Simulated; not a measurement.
# Mo/AlN/Mo: conductance against the thickness of the layer

How fast does the current through Mo/AlN/Mo fall with each added layer? Both electrodes are Mo bcc(001); the barrier is AlN zinc blende(001) (N and N faces). In the first transport cell, after relaxation, the nearest pair of electrode and barrier is Mo–N at 2.11 Å, at a slant, at the lower face and Mo–N at 2.16 Å, at a slant, at the upper one. All share a net of side 3.15 Å, which strains the lower electrode by +0.0 % and the barrier by +1.2 %, against typed lattice constants near PBE's. The first steps treat the bulk electrodes alone.

Program: an electronic-structure code. Level of theory: PBE DFT, plane waves, PAW files, in the first sound run; inputs show where later runs differ. Results are calculated unless marked as measured.

## 1. Starting point

It takes space group Im-3m (No. 229, cubic). The conventional cell has a = 3.150 Å, b = 3.150 Å, c = 3.150 Å, α = 90.00°, β = 90.00°, γ = 90.00°. Mo has 8 Mo at 2.73 Å nearest.

As a file:

```cif
data_structure
_symmetry_space_group_name_H-M 'P 1'
_symmetry_Int_Tables_number 1
_cell_length_a 3.1500
_cell_length_b 3.1500
_cell_length_c 3.1500
_cell_angle_alpha 90.000
_cell_angle_beta 90.000
_cell_angle_gamma 90.000
_cell_volume 31.26
loop_
_atom_site_label
_atom_site_type_symbol
_atom_site_fract_x
_atom_site_fract_y
_atom_site_fract_z
_atom_site_occupancy
Mo1 Mo 0.00000 0.00000 0.00000 1
Mo2 Mo 0.50000 0.50000 0.50000 1
```

## 2. The strained electrode

The electrode is held to the junction's net and relaxed along the normal; its spacing is used for the ideal lead layers.

input.yaml reads:

```yaml
crystal:
  lattice:
    - [3.15, 0.0, 0.0]
    - [0.0, 3.15, 0.0]
    - [0.0, 0.0, 3.15]
  atoms:
    - { symbol: Mo, position: [0.0, 0.0, 0.0] }
    - { symbol: Mo, position: [0.5, 0.5, 0.5] }
kpoints:
  mp_grid: { grid: [10, 10, 10] }
scf:
  occupations: { method: fermi_dirac, width: 0.1 }
  max_iter: 150
hamiltonian:
  xc: pbe
relax:
  f_tol: 0.01
  max_steps: 40
  cell: { fix: [a, b, angles] }
```

Command:

```
$ dft run input.yaml --threads 4 --pin off --max-ram 12288MiB --backend cpu --events-out ev --progress --plain --runs-dir out
```

Numbers of over 12 decimals in the logs are rounded to 6 here.

What it wrote:

```text
Warning: crystal.symmetry: narrowed to the stabiliser of the fixed cell quantities (relax.cell.fix) — unitary ops 96 → 32. The narrowing is safe, since a smaller group never makes results wrong: the run goes on under it, on as many k-points as the starting group would need, or more. Excluded: 64 operations that would move a fixed cell quantity at a test strain (relax.cell.fix fixes a, b, alpha, beta, gamma). The cell can leave their symmetry as it relaxes.
Engine: dft, aarch64-unknown-linux-gnu
Pseudopotentials: kind: paw
Pseudopotential: Mo, paw, valence charge 14, recommended cutoff 420 eV (normal), Mo.paw
Functional definition: PBE
  parameter kappa = 0.804
  parameter beta = 0.066725
  exchange = pbe_x(kappa = kappa, mu = beta*pi^2/3)
  correlation = pbe_c(beta = beta)
Crystal: 2 atoms, lattice volume = 31.256 Å³
Basis set: ecut = 420 eV, 619 PW (Γ), exchange–correlation on 48×48×48 points (8 copies of the dense FFT grid, shifted against one another)
Bands: 18, of which v1, the nominal top of the filled ones, is band 14 counted from 1 (13 counted from 0)
Symmetry: 32 space group operations
k-points: 126 of 1000
Non-local potential: Mo, projectors of the file, l = 0: 3, l = 1: 2, l = 2: 2, l = 3: 1
PAW form: soft (Blöchl's): semilocal exchange-correlation on the pseudo side does not see the compensation charge
PAW one-centre angular grid: Mo, 590 points (default); XC on 64 Gauss nodes
Initial density: superposition of atomic densities (neutral atoms: chi_scale 0, normalization atom), corrected by the library's trained network
Initial wavefunctions: pseudopotential atomic-orbital guess
Functional: x = pbe(κ = 0.804, μ = 0.219515), c = pbe(β = 0.066725)
SCF iter   1: F=—  HF=-9912.065036 eV  |F-HF|=—  |Δ(HF+E_count)|=         —  Δρ=2.60e-3  dr2=9.10e-4  ethr=1.77e-3  ⟨swp⟩=5.2  Hψ=10044  notcnv=0
preconditioner: auto → none  [metal: Δε(μ)=0.076 eV  Ē_g=4.627 eV  σ=0.100 eV  W_gap=0.19  n_scr=6 (ndim 8)  ℏωp=23.0 eV  f_vac=0.000  D(μ)=1.24/eV (n_scr^D=6)  sad-step TF]
SCF iter   2: F=—  HF=-9912.065050 eV  |F-HF|=—  |Δ(HF+E_count)|=   1.47e-5  Δρ=1.57e-3  dr2=3.43e-4  ethr=3.25e-6  ⟨swp⟩=2.1  Hψ=4261  notcnv=0
SCF iter   3: F=—  HF=-9912.065083 eV  |F-HF|=—  |Δ(HF+E_count)|=   3.23e-5  Δρ=3.74e-4  dr2=3.27e-5  ethr=1.22e-6  ⟨swp⟩=1.6  Hψ=3013  notcnv=0
SCF iter   4: F=—  HF=-9912.065074 eV  |F-HF|=—  |Δ(HF+E_count)|=   8.88e-6  Δρ=1.47e-4  dr2=2.47e-6  ethr=1.17e-7  ⟨swp⟩=2.7  Hψ=3966  notcnv=0
SCF iter   5: F=—  HF=-9912.065075 eV  |F-HF|=—  |Δ(HF+E_count)|=   8.94e-7  Δρ=4.45e-5  dr2=3.93e-7  ethr=8.82e-9  ⟨swp⟩=2.0  Hψ=4055  notcnv=0
SCF iter   6: F=-9912.065075 eV  HF=-9912.065075 eV  |F-HF|=3.38e-8  |Δ(HF+E_count)|=   1.54e-7  Δρ=1.50e-5  dr2=3.93e-8  ethr=3.57e-10  ⟨swp⟩=4.0  Hψ=7840  notcnv=0
SCF 1 converged in 6 iterations: F = -9912.065075 eV  dr2 = 3.93e-8
  greatest PAW one-centre occupation: 0.998 electrons in one spin orbital (limit 2), on the Mo atom at site 1 (counted from 0), in its partial waves of l = 0
relax step   1: F+E_penalty+E_count = -9912.06507451 eV  Δ(F+E_penalty+E_count) = +0.000e0 eV  max|allowed force component| = 2.416e-30 eV/Å  Δτ_max = 0.0000 Å  P = +2.545 GPa  Ω = 31.256 Å³  fix = [a, b, alpha, beta, gamma]  reactions: a +2.545, b +2.545 GPa  (6 SCF iters, dr2 threshold 1.00e-7 eV, accepted)
Crystal: 2 atoms, lattice volume = 31.818 Å³
Initial density: handed on by an earlier stage of this run
Initial wavefunctions: those handed on with the density
iter 1 solved again at ethr=1.55e-6 eV; its pass at ethr=3.10e-3 eV (dr2=4.35e-4 eV) is discarded
SCF iter   1: F=—  HF=-9912.059291 eV  |F-HF|=—  |Δ(HF+E_count)|=         —  Δρ=2.13e-3  dr2=4.44e-4  ethr=1.55e-6  ⟨swp⟩=2.0  Hψ=14483  notcnv=0
preconditioner: auto → none  [metal: Δε(μ)=0.005 eV  Ē_g=4.528 eV  σ=0.100 eV  W_gap=0.01  n_scr=6 (ndim 8)  ℏωp=22.8 eV  f_vac=0.000  D(μ)=1.26/eV (n_scr^D=6)]
SCF iter   2: F=—  HF=-9912.059379 eV  |F-HF|=—  |Δ(HF+E_count)|=   8.71e-5  Δρ=1.07e-3  dr2=1.10e-4  ethr=1.55e-6  ⟨swp⟩=1.0  Hψ=2268  notcnv=0
SCF iter   3: F=—  HF=-9912.059417 eV  |F-HF|=—  |Δ(HF+E_count)|=   3.86e-5  Δρ=4.87e-5  dr2=5.77e-7  ethr=3.93e-7  ⟨swp⟩=1.0  Hψ=2268  notcnv=0
iter 4 did not close the SCF: its close was put off for the readings that it lacked (scf_convergence_deferred on its scf_iter line)
SCF iter   4: F=-9912.059417 eV  HF=-9912.059417 eV  |F-HF|=4.46e-9  |Δ(HF+E_count)|=   8.47e-8  Δρ=1.44e-5  dr2=1.52e-8  ethr=2.06e-9  ⟨swp⟩=2.0  Hψ=3971  notcnv=0
iter 5 did not close the SCF: its close was put off for the readings that it lacked (scf_convergence_deferred on its scf_iter line)
SCF iter   5: F=-9912.059417 eV  HF=-9912.059417 eV  |F-HF|=1.76e-10  |Δ(HF+E_count)|=   5.36e-9  Δρ=2.20e-6  dr2=4.53e-10  ethr=5.43e-11  ⟨swp⟩=2.3  Hψ=3084  notcnv=0
SCF iter   6: F=-9912.059417 eV  HF=-9912.059417 eV  |F-HF|=9.09e-12  |Δ(HF+E_count)|=  2.42e-10  Δρ=2.66e-7  dr2=8.60e-12  ethr=1.62e-12  ⟨swp⟩=1.0  Hψ=7048  notcnv=0
SCF 2 converged in 6 iterations: F = -9912.059417 eV  dr2 = 8.60e-12
relax step   2: F+E_penalty+E_count = -9912.05941710 eV  Δ(F+E_penalty+E_count) = +5.657e-3 eV  max|allowed force component| = 1.331e-30 eV/Å  Δτ_max = 0.0000 Å  P = -2.024 GPa  Ω = 31.818 Å³  energy of the carried Pulay correction = -1.674e-4 eV  fix = [a, b, alpha, beta, gamma]  (6 SCF iters, dr2 threshold 2.00e-7 eV, rejected (line search))
Crystal: 2 atoms, lattice volume = 31.433 Å³
iter 1 solved again at ethr=7.77e-7 eV; its pass at ethr=3.10e-3 eV (dr2=2.18e-4 eV) is discarded
SCF iter   1: F=—  HF=-9912.066307 eV  |F-HF|=—  |Δ(HF+E_count)|=         —  Δρ=1.46e-3  dr2=2.03e-4  ethr=7.77e-7  ⟨swp⟩=2.4  Hψ=14351  notcnv=0
preconditioner: auto → none  [metal: Δε(μ)=0.026 eV  Ē_g=4.595 eV  σ=0.100 eV  W_gap=0.06  n_scr=6 (ndim 8)  ℏωp=22.9 eV  f_vac=0.000  D(μ)=1.25/eV (n_scr^D=6)]
SCF iter   2: F=—  HF=-9912.066347 eV  |F-HF|=—  |Δ(HF+E_count)|=   3.99e-5  Δρ=7.28e-4  dr2=5.03e-5  ethr=7.24e-7  ⟨swp⟩=1.0  Hψ=2268  notcnv=0
SCF iter   3: F=—  HF=-9912.066368 eV  |F-HF|=—  |Δ(HF+E_count)|=   2.08e-5  Δρ=3.21e-5  dr2=2.43e-7  ethr=1.80e-7  ⟨swp⟩=1.0  Hψ=2268  notcnv=0
SCF iter   4: F=—  HF=-9912.066367 eV  |F-HF|=—  |Δ(HF+E_count)|=   1.37e-7  Δρ=1.05e-5  dr2=7.66e-9  ethr=8.67e-10  ⟨swp⟩=2.0  Hψ=3969  notcnv=0
SCF iter   5: F=—  HF=-9912.066367 eV  |F-HF|=—  |Δ(HF+E_count)|=   2.67e-9  Δρ=1.24e-6  dr2=1.80e-10  ethr=2.73e-11  ⟨swp⟩=2.4  Hψ=3598  notcnv=0
SCF iter   6: F=-9912.066367 eV  HF=-9912.066367 eV  |F-HF|=1.82e-12  |Δ(HF+E_count)|=  5.28e-11  Δρ=1.87e-7  dr2=4.10e-12  ethr=1.00e-12  ⟨swp⟩=5.0  Hψ=9748  notcnv=0
SCF 3 converged in 6 iterations: F = -9912.066367 eV  dr2 = 4.10e-12
relax step   3: F+E_penalty+E_count = -9912.06636741 eV  Δ(F+E_penalty+E_count) = -1.293e-3 eV  max|allowed force component| = 7.691e-30 eV/Å  Δτ_max = 0.0000 Å  P = +1.049 GPa  Ω = 31.433 Å³  energy of the carried Pulay correction = -5.318e-5 eV  fix = [a, b, alpha, beta, gamma]  reactions: a +1.623, b +1.623 GPa  (6 SCF iters, accepted)
[...]
relax step   4: F+E_penalty+E_count = -9912.06637161 eV  Δ(F+E_penalty+E_count) = -4.197e-6 eV  max|allowed force component| = 6.508e-30 eV/Å  Δτ_max = 0.0000 Å  P = +1.105 GPa  Ω = 31.427 Å³  energy of the carried Pulay correction = -5.116e-5 eV  fix = [a, b, alpha, beta, gamma]  reactions: a +1.658, b +1.658 GPa  (6 SCF iters, dr2 threshold 2.55e-8 eV, accepted)
Initial wavefunctions: pseudopotential atomic-orbital guess (no wavefunctions were taken with the density)
iter 1 solved again at ethr=4.34e-8 eV; its pass at ethr=3.10e-3 eV (dr2=1.22e-5 eV) is discarded
SCF iter   1: F=—  HF=-9912.066420 eV  |F-HF|=—  |Δ(HF+E_count)|=         —  Δρ=1.68e-5  dr2=1.27e-8  ethr=4.34e-8  ⟨swp⟩=3.0  Hψ=16381  notcnv=0
SCF iter   2: F=—  HF=-9912.066425 eV  |F-HF|=—  |Δ(HF+E_count)|=   5.40e-6  Δρ=7.68e-6  dr2=2.29e-9  ethr=4.54e-11  ⟨swp⟩=2.1  Hψ=3990  notcnv=0
SCF iter   3: F=—  HF=-9912.066425 eV  |F-HF|=—  |Δ(HF+E_count)|=   2.17e-9  Δρ=1.09e-6  dr2=8.98e-11  ethr=8.17e-12  ⟨swp⟩=2.6  Hψ=3793  notcnv=0
iter 4 did not close the SCF: its close was put off for the readings that it lacked (scf_convergence_deferred on its scf_iter line)
SCF iter   4: F=-9912.066425 eV  HF=-9912.066425 eV  |F-HF|=3.64e-12  |Δ(HF+E_count)|=  5.64e-11  Δρ=2.16e-7  dr2=2.86e-12  ethr=1.00e-12  ⟨swp⟩=2.0  Hψ=3989  notcnv=0
iter 5 did not close the SCF: its close was put off for the readings that it lacked (scf_convergence_deferred on its scf_iter line)
SCF iter   5: F=-9912.066425 eV  HF=-9912.066425 eV  |F-HF|=1.82e-12  |Δ(HF+E_count)|=  1.82e-12  Δρ=3.11e-8  dr2=9.55e-14  ethr=1.00e-12  ⟨swp⟩=1.0  Hψ=2268  notcnv=0
iter 6 did not close the SCF: its close was put off for the readings that it lacked (scf_convergence_deferred on its scf_iter line)
SCF iter   6: F=-9912.066425 eV  HF=-9912.066425 eV  |F-HF|=0.00e0  |Δ(HF+E_count)|=  5.46e-12  Δρ=2.75e-9  dr2=7.50e-16  ethr=1.00e-12  ⟨swp⟩=1.0  Hψ=2268  notcnv=0
iter 7 did not close the SCF: its close was put off for the readings that it lacked (scf_convergence_deferred on its scf_iter line)
SCF iter   7: F=-9912.066425 eV  HF=-9912.066425 eV  |F-HF|=3.64e-12  |Δ(HF+E_count)|=  3.64e-12  Δρ=5.29e-10  dr2=3.22e-17  ethr=1.00e-12  ⟨swp⟩=1.0  Hψ=2268  notcnv=0
SCF iter   8: F=-9912.066425 eV  HF=-9912.066425 eV  |F-HF|=1.82e-12  |Δ(HF+E_count)|=    0.00e0  Δρ=1.54e-10  dr2=2.40e-18  ethr=1.00e-12  ⟨swp⟩=1.0  Hψ=5040  notcnv=0
SCF 5 converged in 8 iterations: F = -9912.066425 eV  dr2 = 2.40e-18
relax step   5: F+E_penalty+E_count = -9912.06642542 eV  Δ(F+E_penalty+E_count) = -5.381e-5 eV  max|allowed force component| = 2.071e-30 eV/Å  Δτ_max = 0.0000 Å  P = +1.104 GPa  Ω = 31.427 Å³  fix = [a, b, alpha, beta, gamma]  reactions: a +1.657, b +1.657 GPa  stress off target by 2.79e-3 GPa on what of the cell is left free  SCF on the basis re-selected at this cell (its energy is not comparable with the rows above)  (8 SCF iters)
basis re-selected at this cell: Δ(F+E_penalty+E_count) = -5.381e-5 eV, ΔP = -0.001 GPa vs the last step (what re-selecting the basis moved, of the pressure what is left beyond the Pulay correction that the steps carried, after the strain that the cell walked since its last selection, with what the two solves' SCF thresholds leave and, on support functions, any second-order correction that the steps lacked; it is no m [...]
SCF converged after 8 iterations
Free energy (F): -9912.066425 eV
Harris-Foulkes:  -9912.066425 eV  (|F-HF|=1.82e-12)
Internal energy: -9912.024885 eV  (E = F + TS)
E sigma→0 (E₀):  -9912.045655 eV
Entropy (-TS):   -0.041541 eV (-20.770 meV/atom)
Fermi energy:    21.009118 eV
--- Per-component energies (eV) ---
  E_band       = -112.959528
  E_kinetic    = 881.733763
  E_local      = -1575.422800  (includes V_loc(G=0)·N_el)
  E_nonlocal   = 285.225483
  E_hartree    = 520.736811
  E_xc         = -367.123459
  E_vxc        = -458.216004  (∫ρ·V_xc dr)
  E_paw        = -6402.421859  (= ΣΔE_a)
  E_vpaw       = -287.753675  (= ΣTr[D̂ρ^β])
  E_aug_tail   = 0.000083  (compensation charges beyond the density's cutoff)
  E_ewald      = -3254.752907
  E_smearing   = -0.041541  (= −TS)
  E_closure    = 0.000000  (closes the sum)
  Σ components = -9912.066425   (vs F -9912.066425, Δ=0.00e0)
--- Forces (eV/Å), atoms counted from 1 ---
  atom   1  Mo     0.00000000    -0.00000000     0.00000000
  atom   2  Mo     0.00000000    -0.00000000     0.00000000
  max |Σ_I F_I| component: 4.00e-29 eV/Å
--- Stress (GPa, compression-positive) ---
        1.656934      -0.000000       0.000000
       -0.000000       1.656934      -0.000000
        0.000000      -0.000000      -0.002792
  P = ⅓ Tr σ = 1.1037 GPa (11.037 kbar)
--- Band table (eV; the first three rows and the last of 126) ---
  k-point 0: bands = [... 10 lower, 15.5922, 19.6078, 19.6078, 19.6697, 22.5917, 22.6714, 24.9173, 24.9364]
  k-point 1: bands = [... 10 lower, 15.7657, 19.5979, 19.5979, 19.7655, 22.3027, 22.7679, 24.3479, 24.3479]
  k-point 2: bands = [... 10 lower, 16.2718, 19.5989, 19.5989, 20.0495, 21.5366, 23.0369, 23.1951, 23.1951]
  k-point 125: bands = [... 10 lower, 18.3803, 18.3803, 18.3803, 18.3803, 23.3840, 23.3840, 23.4277, 23.4277]
--- Relaxed structure (4 steps of the walk, 3 accepted, 1 SCFs on fresh bases) ---
  F+E_penalty+E_count = -9912.06642542 eV   max|allowed force component| = 2.071e-30 eV/Å   (the final SCF, on the basis selected at the relaxed cell)
  cell:  # Å, volume = 31.4267 Å³
    - [3.15, 0, 0.0]
    - [0, 3.15, 0.0]
    - [0.0, 0.0, 3.167215]
  atoms:
    - { symbol: Mo, position: [0.0, 0.0, 0.0] }
    - { symbol: Mo, position: [0.5, 0.5, 0.500000] }
```

The job ended after 5.6 s (4 threads of Arm Neoverse V1, shared host; peak memory 0.37 GiB; 19 s of CPU time).

The steps of the relaxation:

```csv
step,energy less that of the first step (eV),largest force component (eV/Å),pressure (GPa),volume (Å³)
1,0.0000,0.0000,2.54,31.26
2,0.0057,0.0000,-2.02,31.82
3,-0.0013,0.0000,1.05,31.43
4,-0.0013,0.0000,1.10,31.43
5*,-0.0014,0.0000,1.10,31.43
```

Relaxation steps marked * repeat the geometry before them on a plane-wave basis chosen anew for their cell, so energy and pressure can jump there. Relaxation step 2 was tried and not accepted.

```csv
cell as run,before,after,change
a (Å),3.150,3.150,+0.0 %
b (Å),3.150,3.150,+0.0 %
c (Å),3.150,3.167,+0.5 %
volume (Å³/atom),15.63,15.71,+0.5 %
```

Final coordinates:

```cif
data_structure
_symmetry_space_group_name_H-M 'P 1'
_symmetry_Int_Tables_number 1
_cell_length_a 3.1500
_cell_length_b 3.1500
_cell_length_c 3.1672
_cell_angle_alpha 90.000
_cell_angle_beta 90.000
_cell_angle_gamma 90.000
_cell_volume 31.43
loop_
_atom_site_label
_atom_site_type_symbol
_atom_site_fract_x
_atom_site_fract_y
_atom_site_fract_z
_atom_site_occupancy
Mo1 Mo 0.00000 0.00000 0.00000 1
Mo2 Mo 0.50000 0.50000 0.50000 1
```

This step gave:

```yaml
free_energy: -9912.0664 eV
fermi_energy: 21.01 eV
pressure: 1.104 GPa
```

The cell grew by 0.5 % in volume.

(Part 1 of 6 ends here.)

[Logs are printed without paths, hosts, clocks, repeated set-up lines and the standing remarks that a program may print on its own settings, such as how far it seeks lower states.]

[Hosts, paths, dates, database ids (printed as entryN), source tags and the programs' standing remarks are cut or masked in the printed files.]
